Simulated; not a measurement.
# RaBr2 (cotunnite): other levels of theory at one geometry

One table from this session's results is given with a row withheld; the runs are named, their logs left out.

Program: an electronic-structure code. Level of theory: DFT at several levels, plane waves, PAW. These are calculated values, not measurements.

**The system as given**

Symmetry: Pnma, No. 62, orthorhombic system. Conventional cell: a = 8.553 Å, b = 5.203 Å, c = 10.306 Å, α = 90.00°, β = 90.00°, γ = 90.00°. Ra (site symmetry m) is surrounded by 7 Br at 3.37 to 3.51 Å. Br (site symmetry m) is surrounded by 4 Ra at 3.37 to 3.41 Å. Around Br (site symmetry m) lie 3 Ra at 3.44 to 3.51 Å.

Coordinates:

```cif
data_structure
_symmetry_space_group_name_H-M 'Pnma'
_symmetry_Int_Tables_number 62
_cell_length_a 8.5532
_cell_length_b 5.2025
_cell_length_c 10.3061
_cell_angle_alpha 90.000
_cell_angle_beta 90.000
_cell_angle_gamma 90.000
_cell_volume 458.61
loop_
_atom_site_label
_atom_site_type_symbol
_atom_site_symmetry_multiplicity
_atom_site_Wyckoff_symbol
_atom_site_fract_x
_atom_site_fract_y
_atom_site_fract_z
_atom_site_occupancy
Ra1 Ra 4 c 0.74548 0.25000 0.61036 1
Br1 Br 4 c 0.64186 0.25000 0.92548 1
Br2 Br 4 c 0.52100 0.25000 0.33391 1
```

An earlier run at PBE left this cell at 38.217 Å³/atom and -0.13 GPa (4×4×2 mesh), mesh gap 4.08 eV.

Levels to run: PBE+SOC; r²SCAN; PBEsol; LDA. Hardware: 8 threads of an Arm CPU, shared host.

The first run:

input.yaml

```yaml
crystal:
  lattice:
    - [8.5532420417, 0.0, 0.0]
    - [0.0, 5.2025396807, 0.0]
    - [0.0, 0.0, 10.3061138445]
  atoms:
    - { symbol: Ra, position: [0.7454819476, 0.25, 0.6103638204] }
    - { symbol: Ra, position: [0.2454819476, 0.25, 0.8896361796] }
    - { symbol: Ra, position: [0.2545180524, 0.75, 0.3896361796] }
    - { symbol: Ra, position: [0.7545180524, 0.75, 0.1103638204] }
    - { symbol: Br, position: [0.6418587464, 0.25, 0.9254811332] }
    - { symbol: Br, position: [0.1418587464, 0.25, 0.5745188668] }
    - { symbol: Br, position: [0.3581412536, 0.75, 0.0745188668] }
    - { symbol: Br, position: [0.8581412536, 0.75, 0.4254811332] }
    - { symbol: Br, position: [0.521002018, 0.25, 0.3339116757] }
    - { symbol: Br, position: [0.021002018, 0.25, 0.1660883243] }
    - { symbol: Br, position: [0.478997982, 0.75, 0.6660883243] }
    - { symbol: Br, position: [0.978997982, 0.75, 0.8339116757] }
basis:
  ecutwfc: 600
  ecutrho_ratio: 5
kpoints:
  mp_grid: { grid: [4, 4, 2] }
hamiltonian:
  xc: pbe
scf:
  occupations: { method: gaussian, width: 0.05 }
output:
  forces: true
  stress: true
  eigenvalues: true
  populations: true
  dos: { projected: true, de: 0.02 }
magnetization:
  noncollinear: true
  spin_orbit: true
```

Steps of the session up to this table: PBE+SOC; r²SCAN; PBEsol; LDA.

One of the session's tables, all rows but one given; the rest of the session is left out.

| level | gap on the mesh (eV) | pressure (GPa) |
| --- | --- | --- |
| PBE | 4.08 | -0.1 |
| LDA | ? | ? |
| PBEsol | 3.89 | -1.8 |
| PBE+SOC | 3.89 | -0.2 |
| r²SCAN | 4.82 | -0.6 |

Q: Estimate the row for LDA from the others.

As computed: gap on the mesh (eV): 3.71; pressure (GPa): -3.0. In the column «gap on the mesh (eV)» it is the lowest.

The pressure runs from -3.0 GPa (LDA) to -0.1 GPa (PBE); a negative pressure means that level wants a smaller cell, a positive one a larger cell. The gap is widest with r²SCAN (4.82 eV) and narrowest with LDA (3.71 eV). Total energies of different levels have different zeros and can't be compared.

Caveats from the session: Warnings in the runs' records: slots ram shed.

Wall time of the runs with 12 atoms in the input: LDA single point, 29 s; PBEsol single point, 30 s; r2SCAN single point, 47 s; PBE single point, 2 min; PBE single point with spin-orbit coupling, 5.2 min. They ran on 8 threads (processor not recorded). This isn't a like-for-like benchmark. The program was a development build.
